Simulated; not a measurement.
Values are calculated unless marked as measured or tabulated.
## RbHoS2: how the model chosen sets U in constrained RPA

```
Rb Ho S
1.0
     2.02364    1.16835    7.57604
    -2.02364    1.16835    7.57604
     0.00000   -2.33670    7.57604
Rb Ho S
1 1 2
Direct
  0.50000 0.50000 0.50000
  0.00000 0.00000 0.00000
  0.26908 0.26908 0.26908
  0.73092 0.73092 0.73092
```

Static constrained RPA on plane waves and PAW, scalar-relativistic, on a state without spin or U. Transitions among the bands of the window are left out of the screening, since a model of those bands treats them itself; v1 is the nominal top filled band and c1 the next. U, U′ and J are Kanamori averages: repulsion in one orbital, between two orbitals, and their exchange. ± is the run's own bound on what its cutoffs leave out. F0 and J̄ are the shell's Slater averages, which DFT+U uses. Model «f» holds the Ho 4f shell alone, «f and p» the ligands' p shells too.

(1) How large are U and J on the Ho 4f shell, bare and screened?

Results:

(1) 
| functional | cutoff (eV) | model | window | screening to | empty bands | k and q mesh | U (eV) | U′ (eV) | J (eV) | F0 (eV) | J̄ (eV) | bare U (eV) | bare J (eV) |
| --- | --- | --- | --- | --- | --- | --- | --- | --- | --- | --- | --- | --- | --- |
| PBE | 420 | f | v5 to c2 | 150 eV | 358 | 4×4×4 | 4.94 ± 0.11 | 3.61 | 0.64 | 3.80 | 0.83 | 30.36 | 0.82 |
| PBE | 420 | f and p | v11 to c2 | 150 eV | 358 | 4×4×4 | 9.75 ± 0.12 | 8.18 | 0.73 | – | – | 32.77 | 0.89 |

Screening cuts U from 30.4 to 4.9 eV, but J only from 0.82 to 0.64 eV (PBE, f model): exchange comes from the aspherical part of the shell's charge, which the surroundings hardly screen. With PBE the f and p model gives 4.8 eV more than the f model: transitions between the ligands' p bands and the f bands then belong to the model and no longer screen, and the orbitals come out more compact, with a bare U 2.4 eV higher. A U from one model can't be used in the other. Of 4 runs of this kind 2 are left out: 2 didn't converge.

Caveats: coarse k-point mesh; it rests on a state without spin or U, which isn't the ground state of the open shell; the cell was built on a prototype listed for this compound, which may not be its ambient form.

Of two timed runs behind this (PBE single point; inputs of 4 atoms), the shorter took 5.2 min of wall time and the longer 6.6 min, on 4 threads of AMD EPYC 9R45 (Zen 5). Launch command: `dft run input.yaml --threads 4 --pin off --max-ram 6144MiB --backend cpu --events-out ev --progress --plain --runs-dir out`. The hosts were shared, so the times are rough. The program was a development build.
